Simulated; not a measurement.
Computed with an electronic-structure code, DFT PBE, scalar-relativistic, plane waves, PAW. All cells share a 420 eV cutoff and Γ-centred k meshes spaced at most about 0.3 Å⁻¹ (about 0.25 or finer for metals, 2π included). No spin polarisation.

All energies are static (0 K, no zero-point motion).

**Question.** Order these relaxed structures of Hf2Zr5B by energy, lowest first, with the energy over the lowest of them.
1.

```xyz
16
Lattice="3.2027 0.0000 0.0000 -1.6013 2.7736 0.0000 0.0000 0.0000 37.2829" Properties=species:S:1:pos:R:3 pbc="T T T"
Zr    0.0000    0.0000   30.3967
Zr    0.0000    1.8491   27.7824
Zr    0.0000    1.8491   22.5610
Zr    1.6013    0.9245   19.9613
Zr    0.0000    0.0000   25.1582
Zr    1.6013    0.9245   14.7219
Zr    0.0000    1.8491   17.3216
Zr    0.0000    0.0000   12.1247
Zr    0.0000    0.0000    6.8861
Zr    1.6013    0.9245    9.5005
Hf    0.0000    0.0000   35.5789
Hf    0.0000    0.0000    1.7040
Hf    1.6013    0.9245    4.3479
Hf    0.0000    1.8491   32.9350
B     0.0000    1.8491    0.0074
B     1.6013    0.9245   37.2755
```

2.

```xyz
8
Lattice="3.3123 0.0000 0.0000 -1.6561 2.8685 0.0000 0.0000 0.0000 18.1219" Properties=species:S:1:pos:R:3 pbc="T T T"
Zr    0.0000    0.0000   14.0565
Zr    1.6561    0.9562   16.7565
Zr    0.0000    1.9123    1.3654
Zr    0.0000    0.0000    4.0655
Zr    0.0000    0.0000    9.0610
Hf    1.6561    0.9562   11.5948
Hf    0.0000    1.9123    6.5271
B     0.0000    0.0000    0.0000
```

**Answer.** 1 (0 meV/atom), 2 (90 meV/atom). Forms: cell 1 P-3m1; cell 2 P-3m1. Counting Hf or Zr atoms around B (for each partner element, those within 1.25 times its shortest distance or 1.15 times the sum of covalent radii, where it is the nearest in units of that sum or under 1.3): cell 1 has B 6; cell 2 has B 6. Cell 1 holds B–B nets (shortest 1.85 Å); in cell 2 the shortest B–B distance is 3.31 Å. Both come from invented guesses.

Spin–orbit coupling, which can matter for Hf, is left out. Cells relaxed within their symmetry can be saddle points. Some types were kept out of the candidates beforehand, so the set may lack a known form.
